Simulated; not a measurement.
**Two-dimensional Ti (triangular monolayer)**

A guessed layer is relaxed in its plane on PAW files, symmetry kept. The start:

```
Ti
1.0
     3.20000    0.00000    0.00000
    -1.60000    2.77128    0.00000
     0.00000    0.00000   22.00000
Ti
1
Cartesian
  0.0000 0.0000 11.0000
```

All numbers are PBE results (scalar-relativistic) from the program, with a Γ-centred 15×15×1 k mesh, Fermi–Dirac smearing of 0.03 eV, no spin polarisation. Methods: LAPW: all electrons, basis error target 1 meV/atom; PAW: frozen-core files, cutoff 420 eV.

The relaxation takes a 12×12×1 mesh and no images along the normal. Single points take 16 Å of vacuum and a dipole correction. Whether the layer is stable against distortions or other structures wasn't tested.

Task: What geometry does it relax to?

Result: a = 2.665 Å, flat, shortest distance 2.665 Å. LAPW, relaxing on from there, ends at a = 2.661 Å. The cell:
```yaml
crystal:
  lattice:
    - [2.66549, 0.00000, 0.00000]
    - [-1.33275, 2.30839, 0.00000]
    - [0.00000, 0.00000, 16.00000]
  atoms:
    - { symbol: Ti, position: [0.00000, 0.00000, 0.50000] }
```

Task: What are its gap and its levels against the vacuum?

Result: LAPW: no gap, work function 4.40 eV. PAW: no gap, work function 4.40 eV.

Task: How does its energy compare with the elements (Ti hcp)?

Result: It lies at +1.889 eV/atom by LAPW and +1.888 eV/atom by PAW.

Task: A field of 0.1 V/Å is applied along the normal, atoms held. What follows?

Result: LAPW finds an induced dipole of 0.0171 e·Å a cell (PAW 0.0170), that is 5.03 Å for 4πα over the area, against 0.00 Å between the outer atoms; the gap is zero (PAW zero).

Task: Both vectors of the plane are scaled by 1.06, heights and fractions held. What does LAPW give?

Result: The energy rises by 96.0 meV/atom, the mean stress in the plane is -3.3 N/m (positive in compression), and the sheet is: no gap, work function 4.18 eV. Read as harmonic, ΔE/(A·ε²) = C11 + C12 ≈ 69 N/m with the atoms clamped, a rough figure, since a strain of this size isn't harmonic.

Timing: 8 timed runs behind this took 3.2 to 10 s of wall time each (median 6.6 s), on 2 threads of Arm Neoverse V1. Launch command: `dft run input.yaml --threads 2 --pin off --max-ram 4096MiB --backend cpu --events-out ev --progress --plain --runs-dir out`. The hosts were shared, and the program was a development build.
